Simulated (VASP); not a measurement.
Here is a VASP 6.6.1 calculation.

INCAR

```
ALGO = Fast ; DIPOL = 0.5 0.5 0.294
EDIFF = 1E-7 ; ENCUT = 520
GGA = PE ; IDIPOL = 3
ISIF = 2 ; ISMEAR = 0
LASPH = T ; LCHARG = F
LDIPOL = T ; LREAL = F
LWAVE = F ; NBANDS = 15
NELM = 100 ; PREC = Accurate
SIGMA = 0.02
```

File KPOINTS:

```
k-points
0
Gamma
  12 12 1
```

The input POSCAR:

```
TiSi
1.0
    4.2420211549      0.0000000027      0.0000000000
   -2.1210105798      3.6736980822      0.0000000000
    0.0000000000      0.0000000000     23.8000000000
Ti Si
1 1
Direct
    0.0000000000      0.0000000000      0.2941176471
    0.3333333333      0.6666666667      0.2941176471
```

Potentials or basis: VASP PAW PBE potentials, release 64 (Ti_sv, Si).

The run is started by

```bash
$ cat potpaw_PBE.64/Ti_sv/POTCAR potpaw_PBE.64/Si/POTCAR > POTCAR
$ mpirun -np 1 vasp_std > vasp.out
```

Question: What does it give for the band gap on the k mesh?

Answer: 0.38 eV, indirect (least direct gap 0.69 eV).

The PBE single point behind this (2 atoms in its input) took 3.9 min of wall time on one MPI rank of Intel Xeon Platinum 8259CL (Skylake/Cascade Lake). The host was shared with other jobs, which can slow a run.
